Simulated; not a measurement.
Input

```yaml
crystal:
  lattice:
    - [5.5146342805, 0.0, 0.0]
    - [-2.7573171403, 4.7758133795, 0.0]
    - [0.0, 0.0, 3.3594850838]
  atoms:
    - { symbol: Sn, position: [0.0, 1.0, 0.0] }
    - { symbol: Sn, position: [0.3333333333, 0.6666666667, 0.5] }
    - { symbol: Sn, position: [0.6666666667, 0.3333333333, 0.5] }
hamiltonian:
  xc: pbesol
  pseudopotentials:
    kind: paw
    paw:
      Sn: "pseudopotentials/Sn.paw"
basis:
  ecutwfc: 420
  fft_grid_basis: typed
kpoints:
  mp_grid: { grid: [8, 8, 11], shift: [0, 0, 0] }
magnetization:
  spin_polarized: false
scf:
  occupations: { method: fermi_dirac, width: 0.1 }
  lower_state_search: "off"
output:
  stress: true
```

Output

```
Warning: the record states the generating functional pbe (its physics header spells it `PBE`), which answers neither for hamiltonian.xc's functional nor for the pbesol family's — results may be inconsistent (PPs are generated against a specific XC)
Engine: dft, aarch64-unknown-linux-gnu
Pseudopotentials: kind: paw
Pseudopotential: Sn, paw, valence charge 14, recommended cutoff 420 eV (normal) 
Functional definition: PBEsol
  exchange = pbesol_x
  correlation = pbesol_c
Crystal: 3 atoms, lattice volume = 88.478 Å³
Basis set: ecut = 420 eV, 1757 PW (Γ)
Bands: 25, of which v1, the nominal top of the filled ones, is band 21 counted from 1 (20 counted from 0)
Symmetry: 24 space group operations
Space group: P6/mmm (ITA 191), of the structure as read, at distance tolerance 4.5e-5 Å
k-points: 60 of 704
Non-local potential: Sn, projectors of the file, l = 0: 2, l = 1: 2, l = 2: 2, l = 3: 2
PAW form: soft (Blöchl's): semilocal exchange-correlation on the pseudo side does not see the compensation charge
PAW frozen core: Sn, regenerated for the run's functional, and the local potential with it (the file was generated under x = pbe(κ = 0.804, μ = 0.2195149727645171), c = pbe(β = 0.06672455060314922))
PAW one-centre angular grid: Sn, 590 points (default); XC on 64 Gauss nodes
Initial density: superposition of atomic densities (neutral atoms: chi_scale 0, normalization atom), corrected by the library's trained network
Initial wavefunctions: pseudopotential atomic-orbital guess
Functional: x = pbesol(κ = 0.804, μ = 0.12345679012345678), c = pbesol(β = 0.046)
SCF iter   1: F=—  HF=-17849.110089 eV  |F-HF|=—  |Δ(HF+E_count)|=         —  Δρ=2.57e-3  dr2=3.58e-3  ethr=1.77e-3  ⟨swp⟩=8.0  Hψ=15252  notcnv=0  defer=24
automatic band count: the SCF goes on with 29 bands, as 25 were too few: the levels above may hold too much charge
SCF iter   2: F=—  HF=-17849.106314 eV  |F-HF|=—  |Δ(HF+E_count)|=   3.77e-3  Δρ=1.43e-3  dr2=1.25e-3  ethr=8.53e-6  ⟨swp⟩=2.2  Hψ=2707  notcnv=0  defer=26
SCF iter   3: F=—  HF=-17849.105949 eV  |F-HF|=—  |Δ(HF+E_count)|=   3.65e-4  Δρ=3.04e-4  dr2=6.77e-5  ethr=2.99e-6  ⟨swp⟩=2.0  Hψ=2943  notcnv=0  defer=26
SCF iter   4: F=—  HF=-17849.105928 eV  |F-HF|=—  |Δ(HF+E_count)|=   2.17e-5  Δρ=2.49e-4  dr2=4.04e-5  ethr=1.61e-7  ⟨swp⟩=2.0  Hψ=2965  notcnv=0  defer=26
SCF iter   5: F=—  HF=-17849.105906 eV  |F-HF|=—  |Δ(HF+E_count)|=   2.12e-5  Δρ=1.07e-4  dr2=7.76e-6  ethr=9.61e-8  ⟨swp⟩=3.0  Hψ=2947  notcnv=0  defer=26
SCF iter   6: F=—  HF=-17849.105902 eV  |F-HF|=—  |Δ(HF+E_count)|=   4.09e-6  Δρ=1.89e-5  dr2=2.99e-7  ethr=1.85e-8  ⟨swp⟩=2.0  Hψ=2882  notcnv=0  defer=26
SCF iter   7: F=-17849.105902 eV  HF=-17849.105902 eV  |F-HF|=1.91e-8  |Δ(HF+E_count)|=   1.35e-7  Δρ=5.26e-6  dr2=2.07e-8  ethr=2.38e-10  ⟨swp⟩=4.9  Hψ=5830  notcnv=0
SCF 1 converged in 7 iterations: F = -17849.105902 eV  dr2 = 2.07e-8
SCF converged after 7 iterations
Free energy (F): -17849.105902 eV
Harris-Foulkes:  -17849.105902 eV  (|F-HF|=1.91e-8)
Internal energy: -17849.046070 eV  (E = F + TS)
E sigma→0 (E₀):  -17849.075986 eV
Entropy (-TS):   -0.059832 eV (-19.944 meV/atom)
Fermi energy:    9.507637 eV
--- Per-component energies (eV) ---
  E_band       = -293.124622
  E_kinetic    = 556.172292
  E_local      = -2658.100465  (includes V_loc(G=0)·N_el)
  E_nonlocal   = -92.993433
  E_hartree    = 1623.380071
  E_xc         = -1137.458296
  E_vxc        = -289.770100  (∫ρ·V_xc dr)
  E_paw        = -12189.761363  (= ΣΔE_a)
  E_vpaw       = -1055.201296  (= ΣTr[D̂ρ^β])
  E_aug_tail   = -0.000001  (compensation charges beyond the density's cutoff)
  E_ewald      = -3951.139394
  E_core_change = 0.854519  (= ΣΔE_core)
  E_smearing   = -0.059832  (= −TS)
  E_closure    = 0.000000  (closes the sum)
  Σ components = -17849.105902   (vs F -17849.105902, Δ=0.00e0)
--- Stress (GPa, compression-positive) ---
       -3.833627      -0.000000      -0.000000
       -0.000000      -3.833627       0.000000
       -0.000000       0.000000      -5.679376
  P = ⅓ Tr σ = -4.4489 GPa (-44.489 kbar)
```

Cost: the PBEsol equation of state behind this (3 atoms in its input) needed 4.4 s of wall time on 2 threads of Arm Neoverse V1. The host was shared, and the program was a development build.
